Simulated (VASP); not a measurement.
The system is Cu2S.

```
S Cu
1.0
    -0.01247    2.76067    2.76067
     2.76067   -0.01247    2.76067
     2.76067    2.76067   -0.01247
S Cu
1 2
Direct
  0.00000 0.00000 0.00000
  0.25095 0.25095 0.25095
  0.74905 0.74905 0.74905
```

The cell was built by a generator and needn't be a form met in nature.

The cell isn't the ideal one: epitaxial_111 strain +0.3%.

Base run:

```yaml
Program: VASP 6.6.1
Functional: r2SCAN
Potentials_or_basis: VASP PAW PBE potentials, release 64 (S, Cu)
Cutoff: 520 eV
k_mesh: 8 × 8 × 8
Occupations: fermi-dirac, width 0.02 eV
Spin: no spin polarisation
```

Its results: band gap on the k mesh none (metal or under the smearing width); pressure -0.2 GPa.

**Question.** The run is repeated on the same cell with these changes: functional from r2SCAN to PBE. What comes out?

**Answer.** Band gap on the k mesh none (metal or under the smearing width); pressure 2.7 GPa.

Caveats: the run has no spin polarisation; the PAW data sets were made with another functional, which shifts forces and pressure a little (some runs).

Wall time of the runs with 3 atoms in the input: PBE single point, 62 s; r2SCAN single point, 4 min. They ran on one MPI rank of AMD EPYC 7R13 (Zen 3). Launch command: `mpirun -np 1 vasp_std > vasp.out`. This isn't a like-for-like benchmark. The hosts were shared, so the times are rough.
